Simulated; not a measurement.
ZnBrI as a Janus 2H monolayer was relaxed with 5 functionals, cell and atoms free, the symmetry of the start kept (meshes: PBE 12×12×1, r2SCAN 12×12×1, PBEsol 12×12×1, LDA 12×12×1, HSE06 6×6×1). The structure was generated, not taken from experiment, and needn't be the ground state; spin polarisation is off.

The LDA result:
```yaml
crystal:
  lattice:
    - [3.73166, 0.00000, 0.00000]
    - [-1.86583, 3.23172, 0.00000]
    - [0.00000, 0.00000, 30.19677]
  atoms:
    - { symbol: Zn, position: [0.33333, 0.66667, 0.30046] }
    - { symbol: Br, position: [0.66667, 0.33333, 0.35244] }
    - { symbol: I, position: [0.66667, 0.33333, 0.24124] }
```
Two periodic directions, a and b.

In-plane lattice: a = 3.732 Å, b = 3.732 Å, γ = 120.0°; thickness between the outer nuclei 3.36 Å. Zn is surrounded by 3 Br at 2.67 Å and 3 I at 2.80 Å; Br is surrounded by 3 Zn at 2.67 Å; I is surrounded by 3 Zn at 2.80 Å.

(1) How does the cell change with HSE06?

(2) How does the cell change with PBE?

(3) Held at the r2SCAN cell, what mean stress do LDA and PBE find, and does its sign point to their own minimum?

Answers

(1) a = 3.841 Å; the area differs by +5.9 % from LDA's. Zn is surrounded by 3 Br at 2.73 Å and 3 I at 2.87 Å; Br is surrounded by 3 Zn at 2.73 Å; I is surrounded by 3 Zn at 2.87 Å.

(2) a = 3.868 Å; the area differs by +7.5 % from LDA's. Around Zn lie 3 Br at 2.75 Å and 3 I at 2.89 Å; around Br lie 3 Zn at 2.75 Å; around I lie 3 Zn at 2.89 Å.

(3) Yes. LDA -2.02 N/m, and its relaxed area is -5.2 % from r2SCAN's; PBE +0.67 N/m, and its relaxed area is +1.9 % from r2SCAN's. Compression counts positive, so a positive stress asks for a larger cell.

Wall-clock times with 3 atoms in the input: LDA single point, 6.1 s; PBE band structure, 7.7 s; PBEsol relaxation, 19 s; LDA relaxation, 24 s; PBE relaxation, 38 s; r2SCAN relaxation, 46 s; HSE06 relaxation, 7.2 min. They ran on 4 threads of Arm Neoverse V2. Launch command: `dft run input.yaml --threads 4 --pin off --max-ram 5529MiB --backend cpu --events-out ev --progress --plain --runs-dir out`. Each time covers all that its run computed. The hosts were shared with other jobs. The program was a development build.
